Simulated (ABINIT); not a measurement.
Here is an ABINIT 10.8.3 (patched build) calculation.

File run.abi:

```
# Pseudopotentials
pp_dirpath "./"
pseudos "Pt.GGA_PBE-JTH.xml, Te.GGA_PBE-JTH.xml"

# Structure
acell 3.95487585 3.9548758569 3.85976289 Angstrom
rprim
     1.0000000000     0.0000000000     0.0000000000
    -0.5000000004     0.8660254036     0.0000000000
     0.0000000000     0.0000000000     1.0000000000
ntypat 2
znucl 78 52
natom 2
typat 1 2
xred
     0.0000000000     0.0000000000     0.0000000000
     0.6666666667     0.3333333333     0.5000000000
chkprim 0
chksymtnons 0
tolsym 1.0e-6

# Plane-wave basis
ecut 19.0
pawecutdg 38.0
pawxcdev 0

# k points
kptopt 1
ngkpt 8 8 7
nshiftk 1
shiftk 0.0 0.0 0.0

# Exchange and correlation
ixc 23

# Bands and occupations
nband 12
occopt 3
tsmear 0.05 eV

# SCF cycle
nstep 100
tolvrs 1.0e-9

# Output
iomode 3
prtwf 0
prtden 0
prteig 0
prtebands 0
enunit 1

# Relaxation
ionmov 22
ntime 60
tolmxf 5.0e-5
optcell 2
dilatmx 1.08
ecutsm 0.5
```

Potentials or basis: JTH PAW PBE v2.0.

Launch:

```bash
$ abinit run.abi > log 2>&1
```

Estimate the space group after relaxing (to 0.05 Å).

P-6m2 (No. 187).

Predict the relaxed volume.

21.99 Å³/atom.

What does it give for the relaxed cell?

a = 3.817 Å, b = 3.817 Å, c = 3.486 Å, α = 90.00°, β = 90.00°, γ = 120.00°.

What does it give for the band gap on the k mesh?

None (metal or under the smearing width).

Final structure:
```yaml
crystal:
  lattice:
    - [3.81678, 0.00000, 0.00000]
    - [-1.90839, 3.30543, 0.00000]
    - [0.00000, 0.00000, 3.48568]
  atoms:
    - { symbol: Pt, position: [0.00000, 0.00000, 0.00000] }
    - { symbol: Te, position: [0.66667, 0.33333, 0.50000] }
```

Caveat: the volume moved by over 15 %; the PAW data sets were made with another functional, which shifts forces and pressure a little. Spin-orbit coupling is left out, which matters for the levels of Pt, Te.

Time and hardware: the WC cell relaxation behind this (2 atoms in its input) took 4.4 min (wall time) on one thread of Arm Neoverse V2. The host was shared with other jobs, which can slow a run.
